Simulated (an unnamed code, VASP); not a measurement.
**GeH: VASP beside the unnamed code**

The input POSCAR:

```
GeH
1.0
    3.9475680000      0.0000000000      0.0000000000
   -1.9737840000      3.4186970000      0.0000000000
    0.0000000000      0.0000000000      5.5657620000
Ge H
2 2
Direct
    0.3333000000      0.6667000000      0.0750000000
    0.6667000000      0.3333000000      0.9250000000
    0.3333000000      0.6667000000      0.3379630000
    0.6667000000      0.3333000000      0.6620370000
```

The input INCAR.step1:

```
  PREC = Accurate
  ENCUT = 520
  ISMEAR = 0
  SIGMA = 0.1466
  LREAL = False
  LASPH = True
  NELM = 80
  NBANDS = 23
  GGA = PE
  ALGO = Normal
  EDIFF = 1E-4
  LWAVE = True
  LCHARG = False
```

INCAR.step2

```
  PREC = Accurate
  ENCUT = 520
  EDIFF = 1E-6
  ISMEAR = 0
  SIGMA = 0.1466
  LREAL = False
  LASPH = True
  NELM = 80
  ALGO = Normal
  ISIF = 2
  LWAVE = False
  LCHARG = False
  METAGGA = R2SCAN
  LMIXTAU = True
  NBANDS = 23
  ISTART = 1
```

KPOINTS

```
Automatic mesh
0
Gamma
  5 5 3
```

Input for the unnamed code:

```yaml
crystal:
  lattice:
    - [3.947568, 0.0, 0.0]
    - [-1.973784, 3.418697, 0.0]
    - [0.0, 0.0, 5.565762]
  atoms:
    - { symbol: Ge, position: [0.3333, 0.6667, 0.075] }
    - { symbol: Ge, position: [0.6667, 0.3333, 0.925] }
    - { symbol: H, position: [0.3333, 0.6667, 0.337963] }
    - { symbol: H, position: [0.6667, 0.3333, 0.662037] }
  symmetry: { tolerance: 0.0003 }
kpoints:
  mp_grid: { grid: [5, 5, 3], shift: [0, 0, 0] }
magnetization:
  spin_polarized: false
scf:
  occupations: { method: gaussian, width: 0.1466 }
hamiltonian:
  pseudopotentials: { kind: paw }
  xc: r2scan
basis:
  ecutwfc: 500
output:
  forces: true
  stress: true
  eigenvalues: true
```

The cell was built by a generator and needn't be a form met in nature.

Alike in both runs: task single point; functional r2SCAN; k mesh 5 × 5 × 3; occupations gaussian, width 0.1466 eV; no spin polarisation.

```csv
,VASP,unnamed code
version,VASP 6.6.1,unnamed code
potentials or method,"VASP PAW PBE potentials, release 64 (Ge_d, H)",PAW plane waves
plane-wave cutoff (eV),520,500
valence electrons in the cell,30,30
```

|  | VASP | unnamed code | unnamed code less VASP |
| --- | --- | --- | --- |
| gap on the k mesh at the Fermi level (eV) | 1.76 | 1.79 | +0.025 |
| pressure (GPa) | 3.0 | 2.9 | -0.03 |
| largest component of the traceless stress (GPa) | 3.85 | 3.77 | -0.076 |
| rms of the force components (eV/Å) | 0.904 | 0.893 | -0.0111 |

Atom by atom the forces differ by 0.013 eV/Å (rms over components). The unnamed code warned: «structure_snapped_to_symmetry».

Caveats: the PAW data sets were made with another functional, which shifts forces and pressure a little (VASP); an odd mesh through Γ misses points on the zone boundary, where band edges often lie. r2SCAN opens gaps a little over a GGA but as a rule still falls short of measured ones.

Run times:

- unnamed code: 3.4 s of wall time on 1 thread of an Arm Neoverse V2, started by `dft run input.yaml --threads 1 --pin off --max-ram 2560MiB --backend cpu --events-out ev --progress --plain --runs-dir out`.

Each run was timed once on a shared host, so it is rough. A time includes anything else that the run computed. The unnamed code was a development build.
